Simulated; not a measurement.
# (111) slab of diamond Si, 44.7 Å thick as cut, ended by Cl

PAW, plane waves, no spin–orbit coupling unless named; atoms relaxed with PBEsol, the curve by HSE06. The curve holds the local part of the PAW potentials, so its shape inside matter depends on the files.

```xyz
32
Lattice="2.7164 -2.7164 0.0000 0.0000 2.7164 -2.7164 34.7547 34.7547 34.7547" Properties=species:S:1:pos:R:3 pbc="T T T"
Si   30.2679   32.9709   27.5557
Si   11.2673    5.8420    8.5480
Si   16.6920   11.2752   13.9765
Si   22.1214   16.7058   19.4082
Si   27.5583   22.1272   24.8425
Si    7.2033    1.7811    4.4840
Si   12.6227    7.2021    9.9054
Si   18.0482   12.6353   15.3347
Si   23.4809   18.0608   20.7685
Si   26.2009   28.9145   23.4864
Si    5.8350    5.8456    3.1157
Si   11.2632   11.2758    8.5460
Si   16.6891   16.7092   13.9758
Si   22.1221   22.1345   19.4097
Si   27.5582   27.5550   24.8440
Si    7.1949    7.2013    4.4781
Si   12.6207   12.6349    9.9032
Si   18.0473   18.0655   15.3358
Si   23.4831   23.4908   20.7673
Si   28.9145   28.9094   26.2059
Si    8.5525    5.8427    5.8358
Si   13.9778   11.2759   11.2603
Si   19.4048   16.7065   16.6933
Si   24.8409   22.1316   22.1251
Si   30.2726   27.5507   27.5642
Si    9.9104    7.2012    7.1911
Si   15.3348   12.6341   12.6191
Si   20.7637   18.0648   18.0507
Si   26.2008   23.4866   23.4848
Si   31.6361   28.9065   28.9234
Cl   34.1705   31.4464   28.7541
Cl    6.0127    0.5831    3.2957
```

Planar mean of the electrostatic potential energy along the normal, from the vacuum level:

z (Å), v (eV) and a bar:
```
     0.00       0.00 ##############################
     0.30       0.00 ##############################
     0.74       0.00 ##############################
     1.04       0.00 ##############################
     1.34       0.00 ##############################
     1.63       0.00 ##############################
     2.08       0.00 ##############################
     2.38       0.00 ##############################
     2.68       0.00 ##############################
     2.97       0.00 ##############################
     3.42      -0.01 ##############################
     3.72      -0.02 ##############################
     4.01      -0.07 ##############################
     4.31      -0.22 ##############################
     4.76      -1.15 ############################
     5.05      -3.55 ########################
     5.35      -7.01 ##################
     5.65      -8.90 ###############
     6.09      -7.37 #################
     6.39      -4.51 ######################
     6.69      -3.62 ########################
     6.99      -5.53 #####################
     7.43     -11.92 ##########
     7.73     -15.22 ####
     8.03     -17.25 
     8.32     -17.08 #
     8.77     -13.29 #######
     9.07      -9.15 ##############
     9.36      -5.34 #####################
     9.66      -3.93 #######################
    10.11      -5.61 ####################
    10.40      -9.59 ##############
    10.70     -13.63 #######
    11.00     -16.27 ##
    11.44     -17.07 #
    11.74     -14.94 ####
    12.04     -11.53 ##########
    12.49      -5.44 #####################
    12.78      -3.92 #######################
    13.08      -4.42 ######################
    13.38      -7.20 ##################
    13.82     -13.47 #######
    14.12     -16.18 ##
    14.42     -17.45 
    14.71     -16.25 ##
    15.16     -11.69 ##########
    15.46      -7.32 #################
    15.76      -4.47 ######################
    16.05      -3.90 #######################
    16.50      -7.03 ##################
    16.80     -11.39 ##########
    17.09     -14.85 #####
    17.39     -17.04 #
    17.84     -16.34 ##
    18.13     -13.71 ######
    18.43      -9.71 #############
    18.73      -5.67 ####################
    19.17      -3.89 #######################
    19.47      -5.24 #####################
    19.77      -9.00 ###############
    20.07     -13.18 #######
    20.51     -16.97 #
    20.81     -17.23 
    21.11     -15.27 ####
    21.40     -12.05 #########
    21.85      -5.81 ####################
    22.15      -4.00 #######################
    22.44      -4.25 #######################
    22.74      -6.69 ###################
    23.19     -13.02 ########
    23.48     -15.88 ###
    23.78     -17.41 
    24.23     -15.38 ####
    24.52     -12.23 #########
    24.82      -7.88 ################
    25.12      -4.69 ######################
    25.57      -4.19 #######################
    25.86      -6.52 ###################
    26.16     -10.82 ###########
    26.46     -14.48 #####
    26.90     -17.39 
    27.20     -16.61 ##
    27.50     -14.14 ######
    27.79     -10.31 ############
    28.24      -4.78 ######################
    28.54      -3.86 #######################
    28.84      -4.92 ######################
    29.13      -8.39 ################
    29.58     -14.35 #####
    29.88     -16.73 #
    30.17     -17.35 
    30.47     -15.61 ###
    30.92     -10.52 ############
    31.21      -6.27 ###################
    31.51      -4.12 #######################
    31.81      -4.09 #######################
    32.25      -8.18 ################
    32.55     -12.49 #########
    32.85     -15.54 ###
    33.15     -17.33 
    33.59     -15.72 ###
    33.89     -12.77 ########
    34.19      -8.50 ###############
    34.48      -4.98 #####################
    34.93      -4.05 #######################
    35.23      -6.02 ####################
    35.52     -10.19 #############
    35.82     -14.06 ######
    36.27     -17.29 
    36.56     -16.86 #
    36.86     -14.56 #####
    37.31      -8.72 ###############
    37.60      -5.09 #####################
    37.90      -3.87 #######################
    38.20      -4.64 ######################
    38.64      -9.98 #############
    38.94     -13.91 ######
    39.24     -16.45 ##
    39.54     -17.42 
    39.98     -14.69 #####
    40.28     -11.14 ###########
    40.58      -6.80 ##################
    40.87      -4.28 #######################
    41.32      -4.55 ######################
    41.62      -7.55 #################
    41.91     -11.92 ##########
    42.21     -15.18 ####
    42.66     -17.43 
    42.96     -16.05 ##
    43.25     -13.29 #######
    43.55      -9.14 ##############
    44.00      -4.34 #######################
    44.29      -3.94 #######################
    44.59      -5.58 ####################
    44.89      -9.56 ##############
    45.33     -15.06 ####
    45.63     -17.14 #
    45.93     -17.07 #
    46.23     -14.94 ####
    46.67      -9.34 ##############
    46.97      -5.44 #####################
    47.27      -3.91 #######################
    47.56      -4.41 ######################
    48.01      -9.37 ##############
    48.31     -13.46 #######
    48.60     -16.16 ##
    49.05     -17.13 #
    49.35     -15.06 ####
    49.64     -11.74 ##########
    49.94      -7.38 #################
    50.39      -3.97 #######################
    50.68      -4.38 ######################
    50.98      -7.01 ##################
    51.28     -11.36 ###########
    51.72     -16.11 ##
    52.02     -17.50 
    52.32     -16.40 ##
    52.62     -13.77 ######
    53.06      -7.44 #################
    53.36      -4.27 #######################
    53.66      -3.63 ########################
    53.95      -5.95 ####################
    54.40      -8.97 ###############
    54.70      -8.22 ################
    54.99      -5.35 #####################
    55.29      -2.04 ###########################
    55.74      -0.38 #############################
    56.04      -0.13 ##############################
    56.33      -0.04 ##############################
    56.63      -0.01 ##############################
    57.08       0.00 ##############################
    57.37       0.00 ##############################
    57.67       0.00 ##############################
    57.97       0.00 ##############################
    58.41       0.00 ##############################
    58.71       0.00 ##############################
    59.01       0.00 ##############################
    59.31       0.00 ##############################
    59.75       0.00 ##############################
    60.05       0.00 ##############################
```

How far below the vacuum level do the top filled and the lowest empty level lie, by each functional?

PBEsol: 5.65 and 5.05 eV (gap 0.60 eV, a 6×6×1 mesh); HSE06: 6.21 and 4.88 eV (gap 1.32 eV, a 4×4×1 mesh); r²SCAN: 5.87 and 4.96 eV (gap 0.91 eV, a 4×4×1 mesh). Either level can be a surface state and not a band edge of the crystal.

Wall times: PBEsol single point (2 atoms), 2.1 s; r2SCAN single point (2 runs, 2 to 32 atoms), 2.5 to 4.8 s each; PBEsol relaxation (32 atoms), 12 s; HSE06 single point (2 runs, 2 to 32 atoms), 37 to 54 s each. They ran on one NVIDIA GB300 GPU, with 8 threads of Arm Neoverse V2. The times give a sense of scale, and aren't a controlled comparison. The hosts were shared, so the times are rough. The program was a development build.
